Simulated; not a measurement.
Stability of a relaxed cell of NaAu₅

Atoms and cell were relaxed at zero pressure (7.5 % in volume from the start). The relaxed cell:

```xyz
6
Lattice="2.7879 4.8288 0.0000 -2.7879 4.8288 0.0000 0.0000 0.0000 4.5628" Properties=species:S:1:pos:R:3 pbc="T T T"
Au    0.0000    3.2192    0.0000
Au    0.0000    6.4384    0.0000
Na    0.0000    0.0000    0.0000
Au    0.0000    4.8288    2.2814
Au    1.3940    2.4144    2.2814
Au   -1.3940    2.4144    2.2814
```

Space group P6/mmm (No. 191); conventional cell a = 5.576 Å, b = 5.576 Å, c = 4.563 Å, α = 90.00°, β = 90.00°, γ = 120.00°.

Computed with plane-wave PAW DFT: r2SCAN, 500 eV cutoff, 7×7×8 Γ-centred mesh, fermi-dirac occupations of width 0.100 eV. Spin: none; no U, no spin-orbit coupling.

Task: What is its formation energy?

Result: -0.210 eV an atom at 0 K against the elements' lowest computed crystals and the free molecules of gases, with no empirical correction.

Task: Is it stable against splitting into other phases?

Result: Among the phases that we computed and relaxed alike, the lowest mixture with other formulas is 50 % Au + 50 % NaAu2 (shares of atoms). The cell lies 17 meV an atom below it, too near to call.

The start was: a known structure type with other elements put in, at an estimated volume. An invented cell need not be a known compound.

Caveats: differences under 20 meV an atom lie within the error of meshes and cutoff; no moments were allowed, so a magnetic state may lie lower; the relaxation keeps the start's symmetry, so a distorted cell may lie lower; no spin-orbit coupling, which can move compounds of heavy elements by tens of meV.

Timing: the run behind this (6 atoms in its input) needed 1.8 min of wall time on 2 threads of Intel Xeon Platinum 8259CL (Skylake/Cascade Lake), with a peak memory of 0.97 GiB. Command: `dft run input.yaml --threads 2 --pin off --max-ram 2560MiB --backend cpu --events-out ev --progress --plain --runs-dir out`. The host was shared, and the program was a development build.
